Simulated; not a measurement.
Structure: PBi as a puckered monolayer, at its r2SCAN minimum. In-plane lattice: a = 4.554 Å, b = 3.999 Å, γ = 90.0°; thickness between the outer nuclei 2.95 Å. P is surrounded by 1 P at 2.18 Å and 2 Bi at 2.70 Å; Bi is surrounded by 2 P at 2.70 Å and 1 Bi at 3.06 Å.

```
CELL_PARAMETERS angstrom
4.55363 0.00000 0.00000
0.00000 3.99887 0.00000
0.00000 0.00000 29.75418
ATOMIC_POSITIONS crystal
P 0.02609 0.00000 0.35573
Bi 0.41397 0.50000 0.36893
Bi 0.58603 0.50000 0.26963
P 0.97391 0.00000 0.28283
```
The sheet repeats along a and b alone.

3 runs of a plane-wave code on this cell differ in the functional (and in the settings that go with it). Levels are in eV from each run's valence top; v1 is the last filled band, c1 the first empty one.

Run A, mean stress +0.6 N/m (compression positive):
```tsv
point	v4	v3	v2	v1	c1	c2
Γ	-3.43	-1.80	-1.51	-0.90	0.19	1.75
X	-2.66	-1.32	-1.06	-0.29	0.39	1.27
S	-4.30	-3.63	-2.38	-1.52	1.70	2.16
Y	-2.84	-2.04	-1.49	-1.24	0.79	0.82
```

Run B, mean stress -0.7 N/m (compression positive):
```tsv
point	v4	v3	v2	v1	c1	c2
Γ	-4.18	-2.30	-1.97	-1.27	1.12	2.88
X	-3.29	-1.75	-1.33	-0.21	1.16	2.29
S	-5.15	-4.35	-3.04	-2.01	2.72	3.37
Y	-3.55	-2.56	-1.91	-1.62	1.81	1.84
```

Run C, mean stress +1.3 N/m (compression positive):
```tsv
point	v4	v3	v2	v1	c1	c2
Γ	-5.05	-2.86	-2.33	-1.60	4.43	5.45
X	-3.95	-2.08	-1.39	-0.04	4.96	6.08
S	-6.21	-5.21	-4.00	-2.39	6.44	7.36
Y	-4.16	-2.98	-2.22	-2.03	5.49	5.66
```

Problem. Match the runs to PBE, r2SCAN0, Hartree-Fock.

Solution. A is PBE, B is r2SCAN0, C is Hartree-Fock. In order of the gap: PBE 0.18, r2SCAN0 1.02, Hartree-Fock 4.43 eV.

(Calculated; spin-unpolarised; the phase may be known or hypothetical.)

Spin-orbit coupling is left out; in compounds of Pb, Bi, Tl or Hg it can lower a gap by up to about 1 eV, split its edges or invert the bands.

The stress of a hybrid is loosely converged in these runs.

The meshes of the hybrids are coarse, so their gaps aren't converged to the digits shown.

Timing: 5 timed runs behind this (inputs of 4 atoms) took 15 s to 1.9 min of wall time each (median 99 s), on 2 threads of AMD EPYC 7R13 (Zen 3), plus one NVIDIA H100 GPU for 4 of the runs. For example: PBE band structure, 15 s on 2 threads; PBE relaxation, 77 s on one NVIDIA H100 GPU, with 2 threads; r2SCAN relaxation, 1.8 min on one NVIDIA H100 GPU, with 2 threads; r2SCAN0 single point, 1.9 min on one NVIDIA H100 GPU, with 2 threads. Each time covers all that its run computed. The hosts were shared with other jobs. The program was a development build.
